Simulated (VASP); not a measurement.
# Fe: spin spirals

Fe, Im-3m (no. 229), 1 atom in the cell. LDA, spin spirals by the generalised Bloch condition; PAW potentials Fe (LDA set).

Cutoff of each spinor part (eV): 350; U: none.

## Input

INCAR.step1:
```
SYSTEM = Fe
PREC = Accurate
ENCUT = 450
EDIFF = 1E-7
NELM = 200
ALGO = Normal
ISMEAR = 1
SIGMA = 0.1
LREAL = .False.
LASPH = .True.
LMAXMIX = 4
LWAVE = .False.
LCHARG = .False.
GGA = CA
VOSKOWN = 1
ENINI = 350
LNONCOLLINEAR = .True.
ISYM = -1
GGA_COMPAT = .False.
MAGMOM = 3.5 0 0
LSPIRAL = .True.
LZEROZ = .True.
I_CONSTRAINED_M = 1
LAMBDA = 0.0
M_CONSTR = 3.5 0 0
RWIGS = 1.24
NBANDS = 20
QSPIRAL = 0 0 0
```

INCAR.step2, as INCAR.step1 but for:
```
- QSPIRAL = 0 0 0
+ QSPIRAL = 0 0 0.075
```

INCAR.step3 to INCAR.step7 change the same tag again: QSPIRAL = 0 0 0.15, 0 0 0.25, 0 0 0.35, 0 0 0.425, 0 0 0.5.

KPOINTS:
```
k-points
0
Gamma
  19 19 19
```

POSCAR:
```
Fe
1.0
   -1.4430000000      1.4430000000      1.4430000000
    1.4430000000     -1.4430000000      1.4430000000
    1.4430000000      1.4430000000     -1.4430000000
Fe
1
Direct
    0.0000000000      0.0000000000      0.0000000000
```

Commands (each step's output is kept before the next begins):
```
cat potpaw_LDA.64/Fe/POTCAR > POTCAR
cp INCAR.step1 INCAR
mpirun -np 4 vasp_ncl > vasp.out
rm WAVECAR CHG
cp INCAR.step2 INCAR
mpirun -np 4 vasp_ncl > vasp.out
rm WAVECAR CHG
cp INCAR.step3 INCAR
mpirun -np 4 vasp_ncl > vasp.out
rm WAVECAR CHG
cp INCAR.step4 INCAR
mpirun -np 4 vasp_ncl > vasp.out
rm WAVECAR CHG
cp INCAR.step5 INCAR
mpirun -np 4 vasp_ncl > vasp.out
rm WAVECAR CHG
cp INCAR.step6 INCAR
mpirun -np 4 vasp_ncl > vasp.out
rm WAVECAR CHG
cp INCAR.step7 INCAR
mpirun -np 4 vasp_ncl > vasp.out
```

## Result

- Lowest energy against q = 0 (meV per cell): 0.0
- Spin stiffness (meV Å^2): 177

Spin spirals:

| q (reciprocal lattice) | length of q (1/Å) | Energy (meV per cell) | Moment (muB) |
|---|---|---|---|
| 0.000 0.000 0.000 | 0.000 | 0.0 | 2.27 |
| 0.000 0.000 0.075 | 0.231 | 5.3 | 2.30 |
| 0.000 0.000 0.150 | 0.462 | 19.0 | 2.32 |
| 0.000 0.000 0.250 | 0.770 | 66.7 | 2.27 |
| 0.000 0.000 0.350 | 1.078 | 143.5 | 2.17 |
| 0.000 0.000 0.425 | 1.308 | 192.5 | 2.10 |
| 0.000 0.000 0.500 | 1.540 | 212.1 | 2.06 |

VASP 6.6.1 took 3545 s on 4 cores (Intel Xeon 6975P-C (Granite Rapids)), a shared host.
